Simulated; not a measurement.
**How well defined is a computed U? ThSb by linear response**

```cif
data_structure
_symmetry_space_group_name_H-M 'Fm-3m'
_symmetry_Int_Tables_number 225
_cell_length_a 6.3180
_cell_length_b 6.3180
_cell_length_c 6.3180
_cell_angle_alpha 90.000
_cell_angle_beta 90.000
_cell_angle_gamma 90.000
_cell_volume 252.20
loop_
_atom_site_label
_atom_site_type_symbol
_atom_site_symmetry_multiplicity
_atom_site_Wyckoff_symbol
_atom_site_fract_x
_atom_site_fract_y
_atom_site_fract_z
_atom_site_occupancy
Th1 Th 4 b 0.50000 0.00000 0.00000 1
Sb1 Sb 4 a 0.00000 0.00000 0.00000 1
```

Plane waves and PAW, scalar-relativistic (no spin–orbit coupling), 8×8×8 or 9×9×9 k-mesh, space group Fm-3m; spin: none. U acts on the Th 5f shell and is computed by perturbation theory on the q mesh given, once or until it repeats.

(1) Which U does each protocol give?

Results:

(1) 
```tsv
k-mesh	functional	mode	start	q mesh	projectors	cutoff (eV)	U (eV)	occupation in the last response cycle	gap with U
8×8×8	PBE	one shot	U = 0	2×2×2	all electron orthogonalised atomic	420	Th 5f: 2.03	0.55	zero (metallic on this mesh)
8×8×8	PBE	self-consistent	U = 0	2×2×2	all electron orthogonalised atomic	420	Th 5f: 1.79	0.41	zero (metallic on this mesh)
9×9×9	PBE	one shot	U = 0	3×3×3	all electron orthogonalised atomic	420	Th 5f: 2.19	0.54	zero (metallic on this mesh)
8×8×8	LDA	one shot	U = 0	2×2×2	all electron orthogonalised atomic	420	Th 5f: 2.05	0.55	zero (metallic on this mesh)
8×8×8	PBE	one shot	U = 0	2×2×2	orthogonalised atomic	420	Th 5f: 1.86	0.60	zero (metallic on this mesh)
```

U is the difference of the inverse responses of the shell's occupation to a shift of its level, χ0⁻¹ − χ⁻¹. For the run that gives 1.86 eV: 1/(-0.4256) − 1/(-0.2369) = -2.35 + 4.22 = 1.87 eV (rounding, and the run's inverting the responses of all sites together, shift the last digit). χ0 is the response at fixed potentials; the self-consistent χ is smaller in size, because the electrons' repulsion opposes the change. With all else alike, changing the projectors from all electron orthogonalised atomic to orthogonalised atomic moves U by -0.17 eV; changing the functional from PBE to LDA moves U by +0.02 eV; changing the mode from one shot to self-consistent moves U by -0.24 eV.

Caveats: a shell that carries U holds about half an electron or less, so its U is sensitive to the projectors and mainly moves empty levels; filled bands differ between k-points; the cell was built from a structure type's sites at the measured volume; the q mesh was changed only together with the k-mesh, which moved U by 0.16 eV.

Time and hardware: 5 timed runs behind this (inputs of 2 atoms) took 10 to 39 s of wall time each (median 11 s), on 4 threads of Arm Neoverse V2. Launch command: `dft run input.yaml --threads 4 --pin off --max-ram 6144MiB --backend cpu --events-out ev --progress --plain --runs-dir out`. The hosts were shared, so the times are rough. The program was a development build.
